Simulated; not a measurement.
# NaGdSe2 (NaFeO2 type): other levels of theory at one geometry

The task here is to estimate one member of a computed series from the others.

Computed with an electronic-structure code (DFT at several levels, plane waves, PAW, unless a step's input says otherwise).

4 further runs of the same task are left out: 4 that didn't finish.

## The system as given

The structure is trigonal, space group R-3m (No. 166). The conventional cell has a = 4.193 Å, b = 4.193 Å, c = 21.019 Å, α = 90.00°, β = 90.00°, γ = 120.00°. Na (site symmetry -3m) is surrounded by 6 Se at 3.07 Å. Gd (site symmetry -3m) is surrounded by 6 Se at 2.91 Å. Se (site symmetry 3m) is surrounded by 3 Gd at 2.91 Å and 3 Na at 3.07 Å.

Structure file:

```cif
data_structure
_symmetry_space_group_name_H-M 'R-3m:H'
_symmetry_Int_Tables_number 166
_cell_length_a 4.1933
_cell_length_b 4.1933
_cell_length_c 21.0195
_cell_angle_alpha 90.000
_cell_angle_beta 90.000
_cell_angle_gamma 120.000
_cell_volume 320.08
loop_
_atom_site_label
_atom_site_type_symbol
_atom_site_symmetry_multiplicity
_atom_site_Wyckoff_symbol
_atom_site_fract_x
_atom_site_fract_y
_atom_site_fract_z
_atom_site_occupancy
Na1 Na 3 b 0.66667 0.33333 0.83333 1
Gd1 Gd 3 a 0.00000 0.00000 0.00000 1
Se1 Se 6 c 0.33333 0.66667 0.92281 1
```

An earlier run at PBE+U (U_eff = 6 eV on Gd 4f) left this cell at 26.673 Å³/atom and 0.03 GPa (6×6×6 mesh), gap on the mesh 1.58 eV, moments in the atoms' spheres Gd 7.01 μB.

Levels to run: PBE+U with U = 3 eV on Gd 4f; PBE+U with U = 7 eV on Gd 4f; PBE+U with U = 2 eV on Gd 4f; PBE+U+SOC with U = 6 eV on Gd 4f, moments along [001]. Hardware: 2 threads of Arm Neoverse V2, shared host.

Set-up of the first run:

The input, input.yaml:

```yaml
crystal:
  lattice:
    - [2.0966372891, 1.2104941032, 7.0064834933]
    - [-2.0966372891, 1.2104941032, 7.0064834933]
    - [0.0, -2.4209882065, 7.0064834933]
  atoms:
    - { symbol: Na, position: [0.5, 0.5, 0.5] }
    - { symbol: Gd, position: [0.0, 0.0, 0.0], spin: 7.71 }
    - { symbol: Se, position: [0.2561390924, 0.2561390924, 0.2561390924] }
    - { symbol: Se, position: [0.7438609076, 0.7438609076, 0.7438609076] }
basis:
  ecutwfc: 420
  ecutrho_ratio: 4
kpoints:
  mp_grid: { grid: [6, 6, 6] }
hamiltonian:
  xc: pbe
  hubbard: { sites: [{ species: Gd, l: f, u_eff: 3.0 }] }
scf:
  occupations: { method: gaussian, width: 0.05 }
  lower_state_search: "off"
output:
  forces: true
  stress: true
  eigenvalues: true
  populations: true
  hubbard: { sites: [{ species: Gd, l: f }] }
  dos: { projected: true, de: 0.02 }
magnetization:
  spin_polarized: true
checkpoint:
  read: start.run
  write: ck
  compress: false
  write_wavefunctions: false
  write_every: 100000
```

start.run holds the state of a PBE+U run on this cell.

On the command line:

```
$ dft run input.yaml --threads 2 --pin off --max-ram 2662MiB --backend cpu --events-out ev --progress --plain --runs-dir out
```

Among the steps run: PBE+U with U = 3 eV on Gd 4f; PBE+U with U = 7 eV on Gd 4f; PBE+U with U = 2 eV on Gd 4f; Seeding on a coarse mesh: PBE+U+SOC with U = 6 eV on Gd 4f, moments along [001]; PBE+U+SOC with U = 6 eV on Gd 4f, moments along [001].

One table of the session follows, with a row left open; its other results are not shown here.

| level | gap on the mesh (eV) | largest spin moment (μB) |
| --- | --- | --- |
| PBE+U with U = 6 eV on Gd 4f | 1.58 | 7.01 |
| PBE+U with U = 2 eV on Gd 4f | ? | ? |
| PBE+U with U = 3 eV on Gd 4f | 1.60 | 6.98 |
| PBE+U with U = 7 eV on Gd 4f | 1.57 | 7.02 |
| PBE+U+SOC with U = 6 eV on Gd 4f, moments along [001] | 1.43 | 6.96 |

**Question.** Estimate the row for PBE+U with U = 2 eV on Gd 4f.

The run gave: gap on the mesh (eV): 1.62; largest spin moment (μB): 6.96. In the column «gap on the mesh (eV)» it is the highest.

The gap is widest with PBE+U with U = 2 eV on Gd 4f (1.62 eV) and narrowest with PBE+U+SOC with U = 6 eV on Gd 4f, moments along [001] (1.43 eV). Runs that start from the base's state can stay on it, so another U may have a lower state that wasn't reached. Total energies of different levels have different zeros and can't be compared.

Caveats from the session: Warnings in the runs' records: stability check not made, stress scf threshold loose.

Run times: 6 timed runs behind this (inputs of 4 atoms) took 8.5 to 51 s of wall time each (median 26 s), on 2 threads of Arm Neoverse V2. Of these: PBE+U single point (3 runs), 8.5 to 10 s each; PBE+U single point with spin-orbit coupling (2 runs), 41 to 51 s each. This isn't a like-for-like benchmark. The machines were shared with other jobs. The program was a development build.
